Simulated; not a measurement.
Computed with DFT PBE, scalar-relativistic, plane waves, PAW. Several structures of Na2GaCl3 from a search were relaxed, and the powder pattern of one of them was computed from 10° to 70° in 2θ (λ = 1.5406 Å).

Cu Kα1 powder pattern (kinematic, no thermal factors).
2θ (°) (relative intensity): 14.20 (9), 16.67 (15), 22.79 (11), 28.63 (5), 30.16 (13), 30.41 (52), 30.59 (100), 33.71 (2), 38.34 (6), 39.23 (5), 39.38 (2), 42.25 (3), 43.53 (17), 43.68 (69), 44.09 (17), 46.55 (1), 46.94 (1), 47.45 (2), 53.41 (2), 53.88 (3), 54.03 (17), 54.50 (17), 56.27 (2), 56.62 (1), 60.04 (1), 60.47 (3), 62.71 (2), 63.28 (5), 63.69 (10), 65.31 (3), 66.03 (2), 68.19 (1)

**Question.** Which structure gives it?
A. Space group I4/mmm (No. 139), tetragonal, a = 4.869 Å, c = 16.205 Å. Na is surrounded by 4 Cl at 2.65 Å and 4 Na at 3.44 Å; around Ga lie 2 Cl at 3.00 Å and 4 Cl at 3.44 Å; Cl on a site of symmetry 4mm is surrounded by 4 Na at 2.65 Å and 1 Ga at 3.00 Å; 1 more site not described.
B. Space group P4/mmm (No. 123), tetragonal, a = 3.548 Å, c = 10.779 Å. Around Na lie 8 Cl at 3.04–3.06 Å, 5 Na at 3.52–3.55 Å and 1 Ga at 3.63 Å; Ga is surrounded by 8 Cl at 3.16 Å, 4 Ga at 3.55 Å and 2 Na at 3.63 Å; around Cl on a site of symmetry 4mm lie 4 Na at 3.04 Å, 4 Ga at 3.16 Å, 5 Cl at 3.48–3.55 Å and 1 Cl at 3.83 Å; 1 more site not described.
C. Space group Immm (No. 71), orthorhombic, a = 4.105 Å, b = 5.874 Å, c = 12.463 Å. Around Na lie 6 Cl at 2.83–2.94 Å; Ga is surrounded by 6 Cl at 2.94–3.03 Å; Cl on a site of symmetry mmm has 4 Na at 2.91 Å and 2 Ga at 2.94 Å; 1 more site not described.
D. Space group P4mm (No. 99), tetragonal, a = 5.188 Å, c = 9.583 Å. Na is surrounded by 4 Cl at 2.67–2.83 Å; around Ga lies 1 Cl at 2.29 Å; around Cl on its first site lies 1 Ga at 2.29 Å; 2 more sites not described.

**Answer.** C. Its strongest line, at 2θ = 30.59°, has d = λ/(2 sin θ) = 2.920 Å and is the (1 0 3) reflection of the conventional Immm cell with a = 4.105 Å, b = 5.874 Å, c = 12.463 Å. The others have their strongest lines at 17.1° (P4mm); 35.5° (P4/mmm); 42.5° (I4/mmm). In energy it is the lowest of those shown.

These are computed cells and needn't be stable.

Run times: 4 of the runs behind this (PBE cell relaxation; inputs of 6 atoms) needed 28 s to 2.5 min of wall time each, on one thread of Arm Neoverse V1. Launch command: `dft run input.yaml --threads 1 --pin off --max-ram 2560MiB --backend cpu --events-out ev --progress --plain --runs-dir out`. The hosts were shared, so the times are rough. The program was a development build.
